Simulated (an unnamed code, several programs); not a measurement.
An ordered 4-atom cell of CuYS2 on the rocksalt lattice (R-3m), relaxed with PBE in the unnamed code (plane waves, PAW): it is trigonal, R-3m (No. 166); conventional cell a = 3.914 Å, c = 17.304 Å, 19.13 Å³ an atom. Around Cu lie 6 S at 2.63 Å; around Y lie 6 S at 2.74 Å; around S lie 3 Cu at 2.63 Å and 3 Y at 2.74 Å. The cell was then scaled with its shape and fractional coordinates held, which makes it stiffer than a relaxed compression. These are computed values for a spin-unpolarised cell that may be hypothetical; none is a measurement.

```tsv
V (Å³/atom)	E (meV/atom)
17.979	20.45
18.553	4.87
19.127	0.00
20.274	16.30
```

(1) Pass a cubic E = c₀ + c₁u + c₂u² + c₃u³, with u = V − 18.983 Å³, through these points.

(2) Where is the minimum, and what bulk modulus follows?

(3) Predict the energy and the pressure at the withheld volume, 19.700 Å³.

Results:

(1) c₀ = 0.30, c₁ = -4.137, c₂ = 14.530, c₃ = -1.3359 (meV and Å³).

(2) dE/du = 0 at u = +0.145, so V₀ = 19.13 Å³. B = V₀ d²E/dV² = 19.13 × (2c₂ + 6c₃u) = 19.13 × 27.895 = 534 meV/Å³, and 1 meV/Å³ is 0.16022 GPa: 85 GPa. A third-order Birch-Murnaghan fit to all five points gives 19.13 Å³ and 85 GPa.

(3) With u = +0.717: E ≈ 4.31 meV and P = −dE/dV ≈ -2.35 GPa. The run gives 4.26 meV and, from its stress, -2.33 GPa.

Timing: 5 of the runs behind this (PBE single point; inputs of 4 atoms) took 1.2 to 1.3 s of wall time each (median 1.2 s), on 2 threads of Intel Xeon Platinum 8488C (Sapphire Rapids). Launch command: `dft run input.yaml --threads 2 --pin off --max-ram 2764MiB --backend cpu --events-out ev --progress --plain --runs-dir out`. The hosts were shared with other jobs. The unnamed code was a development build.
